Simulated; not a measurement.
**Structure search for GeSe₃**

The calculation used DFT PBE, scalar-relativistic, plane waves, PAW. Settings: cutoff 420 eV, Γ-centred meshes spaced at most about 0.3 Å⁻¹, and about 0.25 Å⁻¹ or finer for metals (2π included), Gaussian smearing. No spin polarisation.

Formation energies are uncorrected and refer to the elements' standard structures at the same level.

All energies are static (0 K, no zero-point motion). Only the structures computed here compete, so a lower one can exist. Weakly bound directions are ill-defined at this level, which has no dispersion term (I4/mmm), and this can change margins and order among such cells. The reference form of Se is held partly by dispersion forces, which this level lacks.

Invented guesses were relaxed alike, and ends that match in structure were merged. ΔE counts from the first row. Coordination counts Se atoms around Ge (those within 1.25 times the shortest such distance or 1.15 times the sum of covalent radii; the shortest distance is added where it is long for a bond). The ends were matched against large subsets of the Crystallography Open Database and the Materials Project, so a missing match doesn't prove that a structure is unreported.

```csv
#,reached from,type and space group,atoms,Å³/atom,coordination,ΔE (meV/atom),gap on mesh (eV),in databases
1,"6-connected net, bridging atoms on its edges",P6_3/mmc (No. 194),16,37.3,Ge 6,0,0.00,no match
2,TiAl3 (D0_22) type (I4/mmm),I4/mmm (No. 139),4,26.3,Ge 4,62,0.00,no match
3,Ni3Sn (D0_19) type (P6_3/mmc),P6_3/mmc (No. 194),8,21.4,Ge 12 from 3.0 Å,317,0.00,no match
4,Cu3Au (L1_2) type (Pm-3m),Pm-3m (No. 221),4,21.0,Ge 12 from 3.1 Å,400,0.00,no match
```

The lowest: Space group P6_3/mmc (No. 194), hexagonal, a = 8.445 Å, c = 9.666 Å. Ge on a site of symmetry -3m has 6 Se at 2.67 Å; around Ge on a site of symmetry -6m2 lie 6 Se at 2.77 Å; Se has 1 Se at 2.38 Å and 2 Ge at 2.67–2.77 Å. Its energy over the elements is +0.11 eV/atom. A positive value: parting into the elements would lower its energy. An observed structure of this formula, if there is one, may be missing.

```
CELL_PARAMETERS angstrom
8.44459 0.00000 0.00000
-4.22229 7.31323 0.00000
0.00000 0.00000 9.66563
ATOMIC_POSITIONS crystal
Ge 0.00000 0.00000 0.50000
Ge 0.00000 0.00000 0.00000
Ge 0.66667 0.33333 0.25000
Ge 0.33333 0.66667 0.75000
Se 0.83793 0.67585 0.37306
Se 0.83793 0.16207 0.37306
Se 0.32415 0.16207 0.37306
Se 0.67585 0.83793 0.62694
Se 0.16207 0.83793 0.62694
Se 0.16207 0.32415 0.62694
Se 0.83793 0.67585 0.12693
Se 0.83793 0.16207 0.12693
Se 0.32415 0.16207 0.12693
Se 0.67585 0.83793 0.87306
Se 0.16207 0.83793 0.87306
Se 0.16207 0.32415 0.87306
```

The second: Space group I4/mmm (No. 139), tetragonal, a = 3.775 Å, c = 14.787 Å. Around Ge lie 4 Se at 2.67 Å; Se on a site of symmetry 4/mmm is surrounded by 4 Ge at 2.67 Å; Se on a site of symmetry -4m2 has 4 Se at 2.67 Å. Counting Se atoms around Ge, the first has Ge 6 and the second has Ge 4. The first holds Se–Se pairs (shortest 2.38 Å); in the second the shortest Se–Se distance is 2.67 Å, near bonding range too. Cells relaxed within their symmetry can be saddle points.

```cif
data_structure
_symmetry_space_group_name_H-M 'I4/mmm'
_symmetry_Int_Tables_number 139
_cell_length_a 3.7747
_cell_length_b 3.7747
_cell_length_c 14.7871
_cell_angle_alpha 90.000
_cell_angle_beta 90.000
_cell_angle_gamma 90.000
_cell_volume 210.69
loop_
_atom_site_label
_atom_site_type_symbol
_atom_site_symmetry_multiplicity
_atom_site_Wyckoff_symbol
_atom_site_fract_x
_atom_site_fract_y
_atom_site_fract_z
_atom_site_occupancy
Ge1 Ge 2 a 0.00000 0.00000 0.00000 1
Se1 Se 2 b 0.50000 0.50000 0.00000 1
Se2 Se 4 d 0.50000 0.00000 0.25000 1
```

Some types were kept out of the candidates beforehand, so the set may lack a known form.
